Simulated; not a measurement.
**What DFT gives for NbP**

```
CELL_PARAMETERS angstrom
0.00000 2.58113 2.58113
2.58113 0.00000 2.58113
2.58113 2.58113 0.00000
ATOMIC_POSITIONS crystal
Nb 0.00000 0.00000 0.00000
P 0.50000 0.50000 0.50000
```

Single point with r2SCAN, collinear spin. Cutoff 500 eV, PAW datasets, 8×8×8 Γ-centred k mesh, fermi-dirac filling (width 0.1 eV).

The state carries no moments; the state need not be the lowest.

- Stress: The pressure is -8.7 GPa (compression positive), so with the atoms held at these fractions the cell would first shrink.
- At the Fermi level: It is a metal, with about 1.7 states/eV a cell as the mean within 0.25 eV of the Fermi level, mostly Nb d (83 %).
- Formation energy: -0.68 eV an atom against the elements' usual phases (free molecules for gases, crystals otherwise, with no correction for O₂ or N₂), so it is bound against them; other compounds may still compete. Relaxing would lower it.
- Charges: Bader charges in e: Nb +1.42, P -1.42. In the mean Nb gives up most and P takes most.

Origin: a known structure type with other elements, at an estimated volume, so it need not be a known compound.

The run behind this (2 atoms in its input) took 19 s of wall time on one thread (processor not recorded). The program was a development build.
